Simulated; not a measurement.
Computed with DFT PBE, scalar-relativistic, plane waves, PAW. All cells share a 420 eV cutoff and Γ-centred k meshes spaced about 0.3 Å⁻¹ or finer (0.25 for metals, 2π included). Collinear spin where magnetic atoms keep a moment.

Temperature and zero-point effects are left out.

Compare these two cells of Cs2AgF4, each relaxed at this level.

1. (ferromagnetic moments up to 0.5 μB) Space group C2/m (No. 12), monoclinic, a = 11.314 Å, b = 6.683 Å, c = 4.703 Å, β = 94.2°. Around Cs lie 6 F at 3.01–3.07 Å, 2 F at 3.57 Å, 1 Cs at 3.96 Å and 3 Ag at 4.01–4.06 Å; Ag has 4 F at 2.10 Å and 6 Cs at 4.01–4.06 Å; F is surrounded by 1 Ag at 2.10 Å, 2 F at 2.96–2.99 Å and 3 Cs at 3.01–3.07 Å.

2. (ferromagnetic moments up to 0.5 μB) Space group Cmce (No. 64), orthorhombic, a = 14.443 Å, b = 6.633 Å, c = 6.634 Å. Cs is surrounded by 5 F at 3.01–3.12 Å, 4 F at 3.32 Å and 4 Ag at 3.90 Å; Ag is surrounded by 4 F at 2.13–2.16 Å, 2 F at 2.56 Å and 8 Cs at 3.90 Å; around F on a site of symmetry m lie 1 Ag at 2.13 Å, 1 Ag at 2.56 Å, 2 F at 3.03 Å and 4 Cs at 3.12 Å; F on a site of symmetry 2 has 1 Ag at 2.16 Å, 1 Cs at 3.01 Å, 2 F at 3.03 Å and 4 Cs at 3.32 Å.

Question: Which is lower in energy, and by how much?

Answer: Cell 2 is lower, by 13 meV/atom. Cell 1 has space group C2/m (No. 12), 25.3 Å³/atom and a gap of 0.67 eV on its mesh; cell 2 has space group Cmce (No. 64), 22.7 Å³/atom and a gap of 0.37 eV. Counting F atoms around Ag and Cs (those within 1.25 times the shortest such distance or 1.15 times the sum of covalent radii, 1.27 where that leaves under three; a plus sign parts nearer from farther groups), cell 1 has Cs 6+2, Ag 4 and cell 2 has Cs 9, Ag 4+2. The denser one is the lower, and pressure would at first widen the difference. Both come from trial cells of a structure search. The part of the Crystallography Open Database at hand lists Cs2AgF4 in space group No. 139, which no cell shown has.

Kohn–Sham gaps at this level usually fall short of measured ones. Another magnetic order may lie lower. Small gaps are read on the mesh alone, and bands can cross between its points. With atoms moved at random, cell 1 and cell 2 came back.

Of two of the runs behind this (PBE cell relaxation; inputs of 7 to 14 atoms), the shorter took 8.8 min of wall time and the longer 13 min, on 1 to 4 threads of Intel Xeon Platinum 8259CL (Skylake/Cascade Lake). Launch command of the longer: `dft run input.yaml --threads 1 --pin off --max-ram 2560MiB --backend cpu --events-out ev --progress --plain --runs-dir out`. The hosts were shared, and the program was a development build.
